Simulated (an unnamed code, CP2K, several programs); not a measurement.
Energy against volume for Ga2BiP, ordered on the zincblende lattice (R3m) with 4 atoms a cell, at fixed shape and fractional coordinates, computed by several methods (PBE and r2SCAN, where shown, with plane waves in the unnamed code); the cell shown is that of r2SCAN. With free coordinates or axes held, a curve is too stiff, and on another method's shape its minimum isn't the method's own volume. It is trigonal, R3m (No. 160); a = 4.166 Å, c = 20.595 Å in the conventional setting, 25.80 Å³ an atom. P is surrounded by 4 Ga at 2.36–2.49 Å; Bi is surrounded by 4 Ga at 2.65–2.75 Å; Ga is surrounded by 3 P at 2.49 Å and 1 Bi at 2.75 Å; Ga is surrounded by 1 P at 2.36 Å and 3 Bi at 2.65 Å. The cell comes from a prototype generator: it can be a known phase or a hypothetical one. Spin polarisation is off. Energies count from each curve's lowest point; fits are third-order Birch-Murnaghan.

```
P Bi Ga
1.0
     2.08306    1.20265    6.86497
    -2.08306    1.20265    6.86497
     0.00000   -2.40531    6.86497
P Bi Ga
1 1 2
Direct
  0.99986 0.99986 0.99986
  0.50125 0.50125 0.50125
  0.63467 0.63467 0.63467
  0.11422 0.11422 0.11422
```

light PBE (260 eV and a coarse mesh), on the shape of the cell shown:
```tsv
V (Å³/atom)	E (meV/atom)
23.733	84.67
24.765	35.21
25.797	25.82
26.829	4.98
27.861	0.00
28.893	11.15
```
The points scatter about the fit by more than 0.3 meV an atom, since at so low a cutoff the number of plane waves jumps with the volume, so no fit is quoted.

PBE, on the shape of its own relaxed cell:
```tsv
V (Å³/atom)	E (meV/atom)
25.236	16.67
26.042	3.93
26.847	0.00
27.652	3.53
28.458	13.29
```
V₀ = 26.85 Å³ an atom and B₀ = 49 GPa.

r2SCAN, on the shape of its own relaxed cell:
```csv
V (Å³/atom),E (meV/atom)
24.249,18.93
25.023,4.43
25.797,0.00
26.571,4.02
27.345,15.13
```
V₀ = 25.79 Å³ an atom and B₀ = 58 GPa.

PBE/DZVP (CP2K), on the shape of the cell shown:
```
V (Å³/atom)  E (meV/atom)
     22.702        155.51
     24.249         55.89
     25.797         13.83
     27.345          0.00
     28.893         24.35
```
The points scatter about the fit by more than 0.3 meV an atom, so no fit is quoted.

PBE/SZV (CP2K), on the shape of the cell shown:
```tsv
V (Å³/atom)	E (meV/atom)
22.702	222.05
24.249	93.73
25.797	29.34
27.345	0.00
28.893	13.84
```
The points scatter about the fit by more than 0.3 meV an atom, so no fit is quoted.

Wall time of the runs with 4 atoms in the input, where recorded: PBE single point in the unnamed code (11 runs), 1.1 to 4.6 s each; r2SCAN single point in the unnamed code (5 runs), 11 to 13 s each. They ran on 2 threads of Arm Neoverse V2. The times give a sense of scale, and aren't a controlled comparison. The hosts were shared with other jobs. The unnamed code was a development build.
